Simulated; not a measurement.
**Calculated field gradients at the nuclei for MgSe2O5**

The cell is a computed structure from the Materials Project (it need not be an observed phase) whose atoms were relaxed with PBE, the cell held.

Space group Pbcn (No. 60); a = 6.8256, b = 10.3952, c = 6.0184 Å.

```csv
site,Wyckoff,site symmetry,x,y,z
Mg,4c,.2.,0.0000,0.5599,0.7500
Se,8d,1,0.1338,0.8450,0.5279
O13,4c,.2.,0.5000,0.5665,0.2500
O17,8d,1,0.1950,0.7069,0.6577
O25,8d,1,0.3447,0.0677,0.0474
```

One atom of each set is listed.

Computed with an electronic-structure code: DFT, r2SCAN, plane waves and PAW, scalar-relativistic, 500 eV cutoff, Γ-centred 3×2×4 k-points, Fermi–Dirac smearing 0.02 eV.

C_Q = eQV_zz/h, which is 24.18 MHz for Q = 1 b and V_zz = 10²¹ V/m²; η = (V_xx − V_yy)/V_zz.

²⁵Mg: I = 5/2, Q = 199.4 mb; 17O: I = 5/2, Q = -25.58 mb. Nuclear quadrupole moments: year-2017 set (Pyykkö).

(1) Which values are expected at the nuclei?

Answers

(1) 

| site | atoms | first shell | V_zz (10²¹ V/m²) | η | C_Q (MHz) |
| --- | --- | --- | --- | --- | --- |
| Mg | 4 | 6 O at 2.08–2.10 Å | -0.60 | 0.10 | -2.91 |
| Se | 8 | 3 O at 1.69–1.86 Å | -36.2 | 0.48 | – |
| O13 | 4 | 2 Se at 1.86 Å, angle 121° | 14.32 | 0.91 | -8.86 |
| O17 | 8 | 1 Se at 1.69 Å, 1 Mg at 2.10 Å, angle 126°; also 1 Se at 2.57 Å | 14.19 | 0.05 | -8.78 |
| O25 | 8 | 1 Se at 1.71 Å, 2 Mg at 2.08–2.09 Å | 14.62 | 0.22 | -9.04 |

At O17 V_zz points along the shorter of its two bonds, to Se (within 2°). At O25 V_zz points along its shortest bond, to Se (within 2°).

Se has no stable isotope with a ground-state quadrupole moment in the table, so no C_Q is given.

The largest force is 0.7 eV/Å, so the atoms aren't at the calculated equilibrium and relaxing them would move these values.

Hardware: 1 thread of Intel Xeon Platinum 8488C (Sapphire Rapids) (x86_64; 4 cores open to the job, memory cap 3.0 GiB, no GPU), a shared host with a load of 0.2 a core. Wall time 1.8 min, CPU time 1.8 min, peak memory 2 GiB.
